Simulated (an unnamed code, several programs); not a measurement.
Cs2SnBr6 in the vacancy-ordered double perovskite structure, relaxed with PBE in the unnamed code (plane waves, PAW): space group Fm-3m (No. 225), cubic; a = 11.251 Å in the conventional setting, 39.56 Å³ an atom. Cs is surrounded by 12 Br at 3.98 Å; Sn is surrounded by 6 Br at 2.66 Å; Br is surrounded by 1 Sn at 2.66 Å and 4 Cs at 3.98 Å. The cell was then scaled with its shape and fractional coordinates held, which makes it stiffer than a relaxed compression. (Simulation; spin polarisation is off.)

```csv
V (Å³/atom),E (meV/atom)
37.189,10.98
38.376,2.60
39.563,0.00
41.937,8.43
```

Task: Pass a cubic E = c₀ + c₁u + c₂u² + c₃u³, with u = V − 39.266 Å³, through these points.

Result: c₀ = 0.16, c₁ = -1.063, c₂ = 1.804, c₃ = -0.0924 (meV and Å³).

Task: Where is the minimum, and what bulk modulus follows?

Result: dE/du = 0 at u = +0.302, so V₀ = 39.57 Å³. B = V₀ d²E/dV² = 39.57 × (2c₂ + 6c₃u) = 39.57 × 3.441 = 136 meV/Å³, and 1 meV/Å³ is 0.16022 GPa: 22 GPa. A third-order Birch-Murnaghan fit to all five points gives 39.58 Å³ and 22 GPa.

Task: Predict the energy and the pressure at the withheld volume, 40.750 Å³.

Result: With u = +1.484: E ≈ 2.25 meV and P = −dE/dV ≈ -0.59 GPa. The run gives 2.21 meV and, from its stress, -0.59 GPa.

Cost: 5 of the runs behind this (PBE single point; inputs of 9 atoms) took 8.5 to 12 s of wall time each (median 8.6 s), on 2 threads of Arm Neoverse N1. Launch command: `dft run input.yaml --threads 2 --pin off --max-ram 3686MiB --backend cpu --events-out ev --progress --plain --runs-dir out`. The hosts were shared with other jobs. The unnamed code was a development build.
